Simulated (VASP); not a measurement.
# BeSe in VASP: one cell, several levels of theory

Aim: gap, levels, forces and stress of BeSe built on the zincblende prototype at fixed geometry. Runs: PBE, r2SCAN. The results are then set beside those of the unnamed code for the same cell.

The runs shown are made with VASP 6.6.1. PAW datasets, plane waves. The values are computed, spin-unpolarised, and not measurements.

## (1) The system as given

The cell comes from an earlier relaxation with r2SCAN in another program.

Space group F-43m (No. 216), cubic; a = 5.162 Å in the conventional setting, 17.19 Å³ an atom. Near Be stand 4 Se at 2.24 Å; near Se stand 4 Be at 2.24 Å.

Structure file:

Space group F-43m (No. 216). a = 5.162 Å, b = 5.162 Å, c = 5.162 Å, α = 90.00°, β = 90.00°, γ = 90.00°
```json
{"atom": "Be", "site": "4a", "symmetry": "-43m", "x": "0.0000", "y": "0.0000", "z": "0.0000"}
{"atom": "Se", "site": "4d", "symmetry": "-43m", "x": "0.2500", "y": "0.2500", "z": "0.7500"}
```

## (2) PBE

INCAR reads:

```
ENCUT = 520.000000
SIGMA = 0.020000
EDIFF = 1.00e-07
GGA = PE
PREC = Accurate
IBRION = -1
ISIF = 2
ISMEAR = -1
NBANDS = 11
NELM = 120
NSW = 0
LASPH = .TRUE.
LCHARG = .FALSE.
LWAVE = .FALSE.
LREAL = .FALSE.
```

KPOINTS reads:

```
KPOINTS created by Atomic Simulation Environment
0
Gamma
8 8 8
0 0 0
```

KPOINTS_OPT reads:

```
special points
6
Reciprocal
0.0000000000 0.0000000000 0.0000000000 1
-0.5000000000 -0.5000000000 0.0000000000 1
-0.3750000000 -0.3750000000 0.2500000000 1
-0.3750000000 0.0000000000 0.3750000000 1
0.0000000000 0.0000000000 0.5000000000 1
-0.5000000000 -0.2500000000 0.2500000000 1
```

POSCAR reads:

```
Be Se
 1.0000000000000000
     0.0000000000000000    2.5810353737346929    2.5810353737346929
     2.5810353737346929    0.0000000000000000    2.5810353737346929
     2.5810353737346929    2.5810353737346929    0.0000000000000000
 Be  Se
   1   1
Cartesian
  0.0000000000000000  0.0000000000000000 -0.0000000000000000
  1.2905176868673465  1.2905176868673465  1.2905176868673465
```

Potentials: the recommended PBE PAW datasets, 8 valence electrons in the neutral cell.

Run with:

```bash
mpirun -np 1 vasp_std
```

Printed to the terminal (iteration lines stand in OSZICAR):

```text
POSCAR found type information on POSCAR BeSe
 POSCAR found :  2 types and       2 ions
 LDA part: xc-table for (Slater+PW92), standard interpolation
 POSCAR, INCAR and KPOINTS ok, starting setup
 FFT: planning ... GRIDC
 FFT: planning ... GRID_SOFT
 FFT: planning ... GRID
 WAVECAR not read
 entering main loop
 Start KPOINTS_OPT (optional k-point list driver)
k-point batch [1-6\6]
```

OSZICAR:

```text
N       E                     dE             d eps       ncg     rms          rms(c)
DAV:   1     0.205828301594E+02    0.20583E+02   -0.35668E+03   638   0.604E+02
DAV:   2    -0.779501925217E+01   -0.28378E+02   -0.27029E+02   859   0.108E+02
DAV:   3    -0.896802478982E+01   -0.11730E+01   -0.11713E+01   829   0.220E+01
DAV:   4    -0.897271458065E+01   -0.46898E-02   -0.46892E-02   766   0.157E+00
DAV:   5    -0.897272871547E+01   -0.14135E-04   -0.14135E-04   789   0.904E-02    0.334E+00
DAV:   6    -0.888844562242E+01    0.84283E-01   -0.46627E-02   747   0.112E+00    0.208E+00
DAV:   7    -0.885684946685E+01    0.31596E-01   -0.87522E-02   780   0.154E+00    0.244E-01
DAV:   8    -0.885793736646E+01   -0.10879E-02   -0.24569E-03   713   0.286E-01    0.564E-02
DAV:   9    -0.885811692349E+01   -0.17956E-03   -0.19643E-04   815   0.905E-02    0.289E-02
DAV:  10    -0.885812666752E+01   -0.97440E-05   -0.15004E-05   734   0.203E-02    0.561E-03
DAV:  11    -0.885813126183E+01   -0.45943E-05   -0.66857E-06   745   0.146E-02    0.245E-03
DAV:  12    -0.885813132465E+01   -0.62818E-07   -0.24204E-07   773   0.304E-03
   1 F= -.88581313E+01 E0= -.88581313E+01  d E =-.134782E-10
       N       E                     dE             ncg
DAV:   1     0.329851938158E+03   -0.17054E+04      132
DAV:   2     0.153042995011E+03   -0.17681E+03      175
DAV:   3     0.145611568863E+03   -0.74314E+01      168
DAV:   4     0.145575054798E+03   -0.36514E-01      161
DAV:   5     0.145574910385E+03   -0.14441E-03      170
DAV:   6     0.145574909627E+03   -0.75736E-06      166
DAV:   7     0.145574909622E+03   -0.58295E-08      170
```

The lines after F= are the extra pass for the points of KPOINTS_OPT, at fixed density; their E is not a total energy.

Parts of OUTCAR:

```text
k-points           NKPTS =     29   k-points in BZ     NKDIM =     29   number of bands    NBANDS=     11

   NELECT =       8.0000    total number of electrons

   dimension x,y,z NGX =    28 NGY =   28 NGZ =   28
   dimension x,y,z NGXF=    56 NGYF=   56 NGZF=   56

  energy-cutoff  :      520.00
  volume of cell :       34.39
      direct lattice vectors                 reciprocal lattice vectors
     0.000000000  2.581035374  2.581035374    -0.193720708  0.193720708  0.193720708
     2.581035374  0.000000000  2.581035374     0.193720708 -0.193720708  0.193720708
     2.581035374  2.581035374  0.000000000     0.193720708  0.193720708 -0.193720708

 k-points in reciprocal lattice and weights: KPOINTS created by Atomic Simulation Env
   0.00000000  0.00000000  0.00000000       0.002
   0.12500000  0.00000000  0.00000000       0.016
   0.25000000  0.00000000  0.00000000       0.016
   0.37500000  0.00000000  0.00000000       0.016
   0.50000000  0.00000000  0.00000000       0.008
   0.12500000  0.12500000  0.00000000       0.012
   0.25000000  0.12500000  0.00000000       0.047
   0.37500000  0.12500000  0.00000000       0.047
[... 21 more k-points ...]

 E-fermi :   3.6540

 k-point     1 :       0.0000    0.0000    0.0000
  band No.  band energies     occupation
      1     -10.4720      2.00000
      2       3.2600      2.00000
      3       3.2600      2.00000
      4       3.2600      2.00000
      5       7.5485      0.00000
      6       8.2707      0.00000
      7       8.2707      0.00000
      8       8.2707      0.00000
      9      15.2309      0.00000
     10      15.7441      0.00000
     11      15.7441      0.00000

 k-point     2 :       0.1250    0.0000    0.0000
  band No.  band energies     occupation
      1     -10.3209      2.00000
      2       1.9599      2.00000
      3       3.0527      2.00000
      4       3.0527      2.00000
      5       7.7915      0.00000
      6       8.6149      0.00000
      7       8.6149      0.00000
      8       9.3530      0.00000
      9      14.8250      0.00000
     10      14.8250      0.00000
     11      15.4157      0.00000

 k-point     3 :       0.2500    0.0000    0.0000
  band No.  band energies     occupation
      1      -9.9106      2.00000
      2      -0.1074      2.00000
      3       2.6443      2.00000
      4       2.6443      2.00000
      5       7.7083      0.00000
      6       9.1565      0.00000
      7       9.1565      0.00000
      8      11.5273      0.00000
      9      14.5085      0.00000
     10      14.5085      0.00000
     11      15.2809      0.00000

 k-point     4 :       0.3750    0.0000    0.0000
  band No.  band energies     occupation
      1      -9.4061      2.00000
      2      -1.7386      2.00000
      3       2.3179      2.00000
      4       2.3179      2.00000
      5       7.5991      0.00000
      6       9.2730      0.00000
      7       9.2730      0.00000
      8      12.9855      0.00000
      9      15.5853      0.00000
     10      15.7546      0.00000
     11      15.7546      0.00000

 k-point     5 :       0.5000    0.0000    0.0000
  band No.  band energies     occupation
      1      -9.1538      2.00000
      2      -2.3806      2.00000
      3       2.1990      2.00000
      4       2.1990      2.00000
      5       7.5553      0.00000
      6       9.2261      0.00000
      7       9.2261      0.00000
      8      13.2393      0.00000
      9      16.7076      0.00000
     10      17.4883      0.00000
     11      17.4883      0.00000

 k-point     6 :       0.1250    0.1250    0.0000
  band No.  band energies     occupation
      1     -10.2706      2.00000
      2       2.1473      2.00000
      3       2.6591      2.00000
      4       2.6591      2.00000
      5       7.7370      0.00000
      6       8.9034      0.00000
      7       9.2164      0.00000
      8       9.2164      0.00000
      9      13.3968      0.00000
     10      15.9728      0.00000
     11      16.0673      0.00000

 k-point     7 :       0.2500    0.1250    0.0000
  band No.  band energies     occupation
      1      -9.9454      2.00000
      2       0.5042      2.00000
      3       2.1864      2.00000
      4       2.3556      2.00000
      5       7.8181      0.00000
      6       9.0946      0.00000
      7       9.9983      0.00000
      8      10.4646      0.00000
      9      13.3124      0.00000
     10      15.9050      0.00000
     11      16.4069      0.00000

 k-point     8 :       0.3750    0.1250    0.0000
  band No.  band energies     occupation
      1      -9.4615      2.00000
      2      -1.1886      2.00000
      3       1.8814      2.00000
      4       1.9005      2.00000
      5       7.9651      0.00000
      6       9.3000      0.00000
      7      10.1995      0.00000
      8      11.3349      0.00000
      9      15.0734      0.00000
     10      16.2245      0.00000
     11      16.7241      0.00000

 k-point     9 :       0.5000    0.1250    0.0000
  band No.  band energies     occupation
      1      -9.0990      2.00000
      2      -2.1455      2.00000
      3       1.4703      2.00000
      4       1.8945      2.00000
      5       8.0265      0.00000
      6       9.2667      0.00000
      7       9.9466      0.00000
      8      12.9385      0.00000
      9      15.3435      0.00000
     10      17.5038      0.00000
     11      17.5926      0.00000

 k-point    10 :      -0.3750    0.1250    0.0000
  band No.  band energies     occupation
      1      -9.1846      2.00000
      2      -1.9356      2.00000
      3       1.3012      2.00000
      4       2.1607      2.00000
      5       8.1826      0.00000
      6       9.3712      0.00000
      7       9.6807      0.00000
      8      13.0798      0.00000
      9      15.1907      0.00000
     10      15.4974      0.00000
     11      17.8159      0.00000

 k-point    11 :      -0.2500    0.1250    0.0000
  band No.  band energies     occupation
      1      -9.6307      2.00000
      2      -0.6843      2.00000
      3       1.4628      2.00000
      4       2.6079      2.00000
      5       8.3413      0.00000
      6       9.3399      0.00000
      7       9.5722      0.00000
      8      11.5468      0.00000
      9      13.6423      0.00000
     10      15.6409      0.00000
     11      16.9320      0.00000

 k-point    12 :      -0.1250    0.1250    0.0000
  band No.  band energies     occupation
      1     -10.0823      2.00000
      2       0.9402      2.00000
      3       2.0843      2.00000
      4       3.0178      2.00000
      5       8.2430      0.00000
      6       8.7704      0.00000
      7       9.1247      0.00000
      8      10.4379      0.00000
      9      13.6416      0.00000
     10      14.7394      0.00000
     11      16.4102      0.00000

 k-point    13 :       0.2500    0.2500    0.0000
  band No.  band energies     occupation
      1      -9.7227      2.00000
      2       0.3436      2.00000
      3       1.6433      2.00000
      4       1.6433      2.00000
      5       7.0342      0.00000
      6       9.0264      0.00000
      7      11.2284      0.00000
      8      11.2284      0.00000
      9      13.3067      0.00000
     10      17.0268      0.00000
     11      17.4707      0.00000

 k-point    14 :       0.3750    0.2500    0.0000
  band No.  band energies     occupation
      1      -9.3225      2.00000
      2      -0.7484      2.00000
      3       1.0693      2.00000
      4       1.3109      2.00000
      5       7.0862      0.00000
      6       8.9334      0.00000
      7      11.5075      0.00000
      8      11.9101      0.00000
      9      15.3036      0.00000
     10      17.6090      0.00000
     11      17.7682      0.00000

 k-point    15 :       0.5000    0.2500    0.0000
  band No.  band energies     occupation
      1      -8.9527      2.00000
      2      -1.5941      2.00000
      3       0.3301      2.00000
      4       1.2964      2.00000
      5       7.3437      0.00000
      6      10.3567      0.00000
      7      11.3004      0.00000
      8      11.7269      0.00000
      9      15.8335      0.00000
     10      17.7038      0.00000
     11      18.0067      0.00000

 k-point    16 :      -0.3750    0.2500    0.0000
  band No.  band energies     occupation
      1      -8.9010      2.00000
      2      -1.6702      2.00000
      3      -0.1236      2.00000
      4       1.5998      2.00000
      5       7.7346      0.00000
      6      11.0776      0.00000
      7      11.1881      0.00000
      8      12.6967      0.00000
      9      13.6678      0.00000
     10      15.2043      0.00000
     11      19.0706      0.00000

[... the tables of k-points 17 to 29 left out ...]

  Total        0.1907367      0.1907367      0.1907367      0.0000000      0.0000000      0.0000000
  in kB        8.8865454      8.8865454      8.8865454      0.0000000      0.0000000      0.0000000
  external PRESSURE =       8.8865454 kB  Pullay stress =       0.0000000 kB

 POSITION                                       TOTAL-FORCE (eV/Angst)
 -----------------------------------------------------------------------------------
      0.00000      0.00000      0.00000        -0.000000     -0.000000     -0.000000
      1.29052      1.29052      1.29052         0.000000      0.000000      0.000000
 -----------------------------------------------------------------------------------
    total drift:                                0.000000      0.000000      0.000000

  FREE ENERGIE OF THE ION-ELECTRON SYSTEM (eV)
  ---------------------------------------------------
  free  energy   TOTEN  =        -8.8581313246 eV

  energy  without entropy=       -8.8581313246  energy(sigma->0) =       -8.85813132
```

Hardware: 1 MPI rank of Intel Xeon 6975P-C, shared host.

The levels at the points of KPOINTS_OPT are read from vasprun.xml.

Band energies at the special points (eV, zero at the top of v, the last band that the electrons fill by count):

```
point    v−1      v     c   c+1
    Γ   0.00   0.00  4.29  5.01
    X  -2.62  -2.62  2.64  4.21
    U  -3.96  -2.19  3.76  6.80
    K  -3.96  -2.19  3.76  6.80
    L  -1.06  -1.06  4.30  5.97
    W  -3.75  -3.25  6.13  7.09
```

The PBE gap is 2.64 eV and indirect (Γ to X), with 4.29 eV as the least direct one. The pressure is 0.89 GPa; the forces vanish within 0.01 eV/Å.

[end of part 1 of 2]

Wall-clock times with 2 atoms in the input: PBE single point, 5.5 s; r2SCAN single point, 22 s. They ran on one MPI rank of Intel Xeon 6975P-C. Each time covers all that its run computed. The machines were shared with other jobs.
